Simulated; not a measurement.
input.yaml

```yaml
crystal:
  lattice:
    - [2.2827131053, 0.0, 0.0]
    - [0.0, 2.2827131053, 0.0]
    - [0.0, 0.0, 2.2827131053]
  atoms:
    - { symbol: Fe, position: [0.0, 0.0, 0.0] }
hamiltonian:
  xc: revpbe
  pseudopotentials:
    kind: paw
    paw:
      Fe: "pseudopotentials/Fe.paw"
basis:
  ecutwfc: 420
  fft_grid_basis: typed
kpoints:
  mp_grid: { grid: [22, 22, 22], shift: [0, 0, 0] }
magnetization:
  spin_polarized: false
scf:
  occupations: { method: fermi_dirac, width: 0.1 }
output:
  write_density: true
  write_potential: true
  elf: true
  volumetric_format: npy
```

Output

```
Engine: dft, aarch64-unknown-linux-gnu
Pseudopotentials: kind: paw
Pseudopotential: Fe, paw, valence charge 16, recommended cutoff 420 eV (normal) 
Functional definition: revPBE
  parameter kappa = 1.245
  parameter beta = 0.06672455060314922
  exchange = pbe_x(kappa = kappa, mu = beta*pi^2/3)
  correlation = pbe_c(beta = beta)
Crystal: 1 atoms, lattice volume = 11.895 Å³
Basis set: ecut = 420 eV, 251 PW (Γ)
Bands: 12, of which v1, the nominal top of the filled ones, is band 8 counted from 1 (7 counted from 0)
Symmetry: 48 space group operations
Space group: Pm-3m (ITA 221), of the structure as read, at distance tolerance 2.3e-5 Å
k-points: 364 of 10648
Non-local potential: Fe, projectors of the file, l = 0: 3, l = 1: 2, l = 2: 3, l = 3: 1
PAW form: soft (Blöchl's): semilocal exchange-correlation on the pseudo side does not see the compensation charge
PAW frozen core: Fe, regenerated for the run's functional, and the local potential with it (the file was generated under x = pbe(κ = 0.804, μ = 0.2195149727645171), c = pbe(β = 0.06672455060314922))
PAW one-centre angular grid: Fe, 590 points (default); XC on 64 Gauss nodes
Initial density: superposition of atomic densities (neutral atoms: chi_scale 0, normalization atom), corrected by the library's trained network
Initial wavefunctions: pseudopotential atomic-orbital guess
Functional: x = revpbe(κ = 1.245, μ = 0.2195149727645171), c = pbe(β = 0.06672455060314922)
SCF iter   1: F=—  HF=-4482.776362 eV  |F-HF|=—  |Δ(HF+E_count)|=         —  Δρ=3.57e-3  dr2=1.24e-3  ethr=1.77e-3  ⟨swp⟩=4.6  Hψ=21859  notcnv=0
SCF iter   2: F=—  HF=-4482.776254 eV  |F-HF|=—  |Δ(HF+E_count)|=   1.08e-4  Δρ=2.25e-3  dr2=5.29e-4  ethr=7.74e-6  ⟨swp⟩=1.8  Hψ=8265  notcnv=0
SCF iter   3: F=—  HF=-4482.776259 eV  |F-HF|=—  |Δ(HF+E_count)|=   4.88e-6  Δρ=2.72e-4  dr2=8.09e-6  ethr=3.30e-6  ⟨swp⟩=2.2  Hψ=5388  notcnv=0
SCF iter   4: F=—  HF=-4482.776252 eV  |F-HF|=—  |Δ(HF+E_count)|=   6.28e-6  Δρ=7.34e-5  dr2=2.50e-7  ethr=5.05e-8  ⟨swp⟩=2.3  Hψ=6518  notcnv=0
iter 5 did not close the SCF: its close was put off for the readings that it lacked (scf_convergence_deferred on its scf_iter line)
SCF iter   5: F=-4482.776252 eV  HF=-4482.776252 eV  |F-HF|=1.58e-9  |Δ(HF+E_count)|=   3.95e-7  Δρ=5.86e-6  dr2=1.66e-9  ethr=1.56e-9  ⟨swp⟩=2.1  Hψ=6132  notcnv=0
SCF iter   6: F=-4482.776252 eV  HF=-4482.776252 eV  |F-HF|=8.37e-11  |Δ(HF+E_count)|=   1.33e-9  Δρ=2.64e-6  dr2=3.09e-10  ethr=1.04e-11  ⟨swp⟩=1.3  Hψ=12184  notcnv=0
SCF 1 converged in 6 iterations: F = -4482.776252 eV  dr2 = 3.09e-10
SCF converged after 6 iterations
Free energy (F): -4482.776252 eV
Harris-Foulkes:  -4482.776252 eV  (|F-HF|=8.37e-11)
Internal energy: -4482.697271 eV  (E = F + TS)
E sigma→0 (E₀):  -4482.736762 eV
Entropy (-TS):   -0.078981 eV (-78.981 meV/atom)
Fermi energy:    17.819002 eV
--- Per-component energies (eV) ---
  E_band       = -226.334216
  E_kinetic    = 354.474930
  E_local      = -2204.421665  (includes V_loc(G=0)·N_el)
  E_nonlocal   = 217.159511
  E_hartree    = 929.088312
  E_xc         = -118.055340
  E_vxc        = -151.897127  (∫ρ·V_xc dr)
  E_paw        = -1369.961073  (= ΣΔE_a)
  E_vpaw       = -299.828257  (= ΣTr[D̂ρ^β])
  E_aug_tail   = 0.000782  (compensation charges beyond the density's cutoff)
  E_ewald      = -2290.948411
  E_core_change = -0.034316  (= ΣΔE_core)
  E_smearing   = -0.078981  (= −TS)
  E_closure    = 0.000000  (closes the sum)
  Σ components = -4482.776252   (vs F -4482.776252, Δ=0.00e0)
--- Band table (eV; the first three rows and the last of 364) ---
  k-point 0: bands = ["-69.3868", "-35.0631", "-35.0631", "-35.0631", "9.5595", "14.1143", "14.1143", "18.7811", "18.7811", "18.7811", "38.0381", "38.0381"]
  k-point 1: bands = ["-69.3850", "-35.0756", "-35.0620", "-35.0620", "9.6260", "14.1263", "14.1532", "18.7457", "18.7457", "18.7839", "37.1824", "38.1323"]
  k-point 2: bands = ["-69.3799", "-35.1121", "-35.0589", "-35.0589", "9.8230", "14.1615", "14.2682", "18.6437", "18.6437", "18.7920", "35.4852", "38.4117"]
  k-point 363: bands = ["-69.1369", "-35.5159", "-35.5159", "-35.5159", "14.4416", "14.4416", "14.4416", "19.9155", "19.9155", "30.4225", "31.1390", "31.1390"]
```

Timing: the run behind this took 1.7 s (wall time) on 2 threads of Arm Neoverse V2. The host was shared with other jobs. The program was a development build.
